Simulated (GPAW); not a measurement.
Si:

```
Si
1.0
     4.12095    0.00000    0.00000
    -2.06047    3.56885    0.00000
     0.00000    0.00000    2.65479
Si
2
Cartesian
  0.0000 2.3792 1.3274
  2.0605 1.1896 1.3274
```

The cell was built by a generator and needn't be a form met in nature.

- Program: GPAW 26.7.0
- Task: relaxation of cell and atoms
- Functional: BLYP
- Potentials or basis: PAW data sets generated in the run's folder for this functional
- Cutoff: 600 eV
- Basis: pw
- k mesh: 8 × 8 × 10
- Occupations: fermi-dirac, width 0.05 eV
- Spin: no spin polarisation

At the start: pressure 4.2 GPa; volume 19.52 Å³/atom.

Q: Where does the relaxation end?

A: Over 5 steps the energy falls by 14.2 meV/atom and the volume is 20.68 Å³/atom (+5.9 %); space group P6/mmm (No. 191, to 0.05 Å).

The path:
| step | energy change (eV) | largest force (eV/Å) | pressure (GPa) | volume (Å³) |
| --- | --- | --- | --- | --- |
| 1 | 0.0000 | 0.0000 | 4.23 | 39.04 |
| 2 | -0.0102 | 0.0000 | 3.31 | 39.48 |
| 3 | -0.0283 | 0.0000 | 0.25 | 41.18 |
| 4 | -0.0284 | 0.0000 | 0.01 | 41.34 |
| 5 | -0.0285 | 0.0000 | -0.02 | 41.35 |

Final structure:
```
CELL_PARAMETERS angstrom
4.19367 0.00000 0.00000
-2.09683 3.63182 0.00000
0.00000 0.00000 2.71499
ATOMIC_POSITIONS crystal
Si 0.33333 0.66667 0.50000
Si 0.66666 0.33334 0.50000
```

Caveat: the real-space grid changes only in steps as the cell moves.

Time and hardware: the BLYP cell relaxation behind this (2 atoms in its input) took 1.9 min of wall time on one thread of Arm Neoverse V1. The host was shared, so the time is rough.
